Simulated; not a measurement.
## Polymorphs of Zr3C

Theory: DFT PBE, scalar-relativistic, plane waves, PAW. Settings: cutoff 420 eV, Γ-centred meshes spaced at most about 0.3 Å⁻¹, and about 0.25 Å⁻¹ or finer for metals (2π included), Gaussian smearing. No spin polarisation.

Energies over the elements count from the elements' standard structures at the same level, with no fitted energy shifts.

These are static total energies at zero pressure. Only the structures computed here compete, so a lower one can exist. The reference form of C is held partly by dispersion forces, which this level lacks.

Invented guesses were relaxed alike, and ends that match in structure were merged. ΔE counts from the first row. Coordination counts Zr atoms around C (those within 1.25 times the shortest such distance or 1.15 times the sum of covalent radii, 1.27 where that leaves under three; a plus sign parts nearer from farther groups). The ends were matched against large subsets of the Crystallography Open Database and the Materials Project, so a missing match doesn't prove that a structure is unreported.

```tsv
#	reached from	type and space group	atoms	Å³/atom	coordination	ΔE (meV/atom)	gap on mesh (eV)	in databases
1	Na3As type (P6_3/mmc)	P6_3/mmc (No. 194)	8	17.3	C 2+3	0	0.00	no match
2	Cu3Au (L1_2) type (Pm-3m)	Cu3Au (L1_2), Pm-3m (No. 221)	4	17.2	C 12	282	0.00	no match
3	VPt3 type (I4/mmm)	TiAl3 (D0_22), I4/mmm (No. 139)	4	17.7	C 12	350	0.00	no match
4	anti-BiF3 (D0_3) type (Fm-3m)	BiF3 (D0_3), Fm-3m (No. 225)	4	17.5	C 8+6	587	0.00	no match
```

The lowest: Space group P6_3/mmc (No. 194), hexagonal, a = 4.676 Å, c = 7.308 Å. Zr on a site of symmetry -6m2 is surrounded by 3 C at 2.70 Å, 6 Zr at 3.03 Å and 8 Zr at 3.53–3.65 Å; Zr on a site of symmetry 3m is surrounded by 1 C at 2.27 Å, 4 Zr at 2.77–2.84 Å, 3 Zr at 3.03 Å, 3 C at 3.03 Å and 3 Zr at 3.53 Å; C is surrounded by 2 Zr at 2.27 Å and 3 Zr at 2.70 Å. Its energy over the elements is +0.41 eV/atom. The separate elements lie lower, so it is unstable against them. An observed structure of this formula, if there is one, may be missing.

```yaml
crystal:
  lattice:
    - [4.67580, 0.00000, 0.00000]
    - [-2.33790, 4.04936, 0.00000]
    - [0.00000, 0.00000, 7.30789]
  atoms:
    - { symbol: Zr, position: [0.00000, 0.00000, 0.25000] }
    - { symbol: Zr, position: [0.00000, 0.00000, 0.75000] }
    - { symbol: Zr, position: [0.33333, 0.66667, 0.56056] }
    - { symbol: Zr, position: [0.66667, 0.33333, 0.06056] }
    - { symbol: Zr, position: [0.33333, 0.66667, 0.93944] }
    - { symbol: Zr, position: [0.66667, 0.33333, 0.43944] }
    - { symbol: C, position: [0.33333, 0.66667, 0.25000] }
    - { symbol: C, position: [0.66667, 0.33333, 0.75000] }
```

The second: Space group Pm-3m (No. 221), cubic, a = 4.095 Å. Around Zr lie 4 C at 2.90 Å and 8 Zr at 2.90 Å; around C lie 12 Zr at 2.90 Å. Counting Zr atoms around C, the first has C 2+3 and the second has C 12. Cells relaxed within their symmetry can be saddle points. Some structure types and database cells were kept out of the candidates from the start, so a known form may be missing.
